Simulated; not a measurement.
**MgI2: the cell at several levels of theory**

One table from this session's results is given with a row withheld; the runs are named, their logs left out.

Program: an electronic-structure code. PAW datasets, plane waves, zero pressure. The calculation is spin-unpolarised, and the structure need not be a phase that has been made.

## The structure to begin with

The sheet's in-plane cell has a = 4.070 Å, b = 4.070 Å (γ = 120.0°), and its outermost atoms lie 3.31 Å apart along the normal. Mg has 6 I at 2.87 Å; I has 3 Mg at 2.87 Å.

Structure file:

```xyz
3
Lattice="4.0697 0.0000 0.0000 -2.0349 3.5245 0.0000 0.0000 0.0000 18.0000" Properties=species:S:1:pos:R:3 pbc="T T F"
Mg    0.0000    0.0000    9.0000
I     0.0000    2.3496   10.6537
I     2.0349    1.1748    7.3463
```
Two periodic directions, a and b.

Set-up of the first run:

Contents of input.yaml:

```yaml
crystal:
  lattice:
    - [4.0697129, 0.0, 0.0]
    - [-2.03485645, 3.5244747575, 0.0]
    - [0.0, 0.0, 18.0]
  atoms:
    - { symbol: Mg, position: [0.0, 0.0, 0.5] }
    - { symbol: I, position: [0.3333333333, 0.6666666667, 0.5918710619] }
    - { symbol: I, position: [0.6666666667, 0.3333333333, 0.4081289381] }
  periodic: [true, true, false]
kpoints:
  mp_grid: { grid: [6, 6, 1] }
hamiltonian:
  xc: pbe
scf:
  occupations: { method: fermi_dirac, width: 0.02 }
relax:
  f_tol: 0.005
  cell: {}
output:
  write_density: true
  write_potential: true
  elf: true
  volumetric_format: npy
```

Among the steps run: PBE: cell and atoms; r2SCAN: cell and atoms; Relaxing with PBEsol; Relaxation with LDA; Relaxing with HSE06.

One table of the session follows, with a row left open; its other results are not shown here.

```
 level  a (Å)  area (Å²/atom)
   PBE  4.207           5.108
r2SCAN  4.189           5.065
PBEsol  4.129           4.921
   LDA      ?               ?
 HSE06  4.179           5.042
```

Q: Estimate the row for LDA from the others.

The run gave: a (Å): 4.071; area (Å²/atom): 4.785. In the column «a (Å)» it is the lowest.

The area runs from LDA (least) to PBE (most), a spread of 6.7 %, or 3.3 % in length if all axes shared it alike.

To keep in mind: Warnings in the runs' records: band table not solved further, xc potential rough in thin density, slab cell height set.

Wall time of the runs with 3 atoms in the input: LDA relaxation, 8.5 s; PBEsol relaxation, 8.5 s; PBE relaxation, 16 s; r2SCAN relaxation, 16 s; HSE06 relaxation, 2.7 min. They ran on one NVIDIA H100 GPU, with 2 threads of AMD EPYC 7R13 (Zen 3). Each time covers all that its run computed. The hosts were shared, and the program was a development build.
